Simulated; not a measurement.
## Relaxing iron (diamond)

All numbers below come from DFT, RPBE, plane waves (420 eV) with PAW, scalar-relativistic. The PAW files were generated under PBE, with cores re-solved for the functional.

k-point mesh 11×11×11, Fermi-Dirac smearing 0.1 eV, no spin polarisation. Cell and atoms relax.

Starting structure:

```
Fe
1.0
     0.00000    2.51451    2.51451
     2.51451    0.00000    2.51451
     2.51451    2.51451    0.00000
Fe
2
Direct
  0.12500 0.12500 0.12500
  0.87500 0.87500 0.87500
```

**Question.** The pressure at the start is -8.3 GPa. By how much does the volume change?

**Answer.** From 15.90 to 14.86 Å³ per atom, -6.6 %. The final cell has a = 4.917 Å.

**Question.** How much energy does the relaxation gain?

**Answer.** 28.5 meV per atom.

Spin polarisation is off here; a magnetic state may lie lower.

Timing: the RPBE relaxation behind this (2 atoms in its input) took 5 s on 2 threads (processor not recorded). The program was a development build.
